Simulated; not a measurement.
# Two states of MgCrF6

```
Cr F Mg
1.0
     5.06893    0.11391   -0.07235
    -2.43581    4.22641    0.07145
    -0.12803   -2.82052    4.19931
Cr F Mg
1 6 1
Direct
  0.00175 0.00060 0.99991
  0.23620 0.89492 0.76031
  0.85609 0.10592 0.76404
  0.65148 0.51573 0.75759
  0.75135 0.10583 0.23835
  0.14024 0.88737 0.24697
  0.33644 0.48155 0.23635
  0.50372 0.00129 0.50088
```

The numbers come from plane-wave PAW DFT: PBE, with U_eff = 5.42 eV on Cr d (atomic projectors), 420 eV, 4×5×4 (shifted by 0.5, 0.5, 0 steps) k points, fermi-dirac occupations (width 0.1 eV). Nothing was relaxed. The cell carries a charge of +2 e on a uniform background.

State A: Cr1 up (collinear spin). State B: no moments (no spin polarisation).

Problem. Which state is lower, and how do they differ?

Solution. State A is lower by 5.5 meV an atom at zero smearing; in free energy at this smearing B lies +7.1 meV an atom from A.

| state | free energy (meV/atom) | largest moment in a small sphere (μB) | net moment (μB/cell) | gap on mesh (eV) | pressure (GPa) | largest force (eV/Å) |
| --- | --- | --- | --- | --- | --- | --- |
| A | 0.0 | 0.91 | 0.00 | 0.55 | n/a | 2.64 |
| B | 7.1 | 0.00 | 0.00 | 1.42 | n/a | 3.08 |

Origin: a strained cell with displaced atoms, so it need not be a known compound. Caveats: an odd or shifted mesh can miss the band edges, so this level's true gap may be smaller; atoms or cell far from equilibrium; charged cell with a uniform background.

Of two timed runs behind this (inputs of 8 atoms), the shorter needed 14 s of wall time and the longer 90 s, on one thread (processor not recorded). The program was a development build.
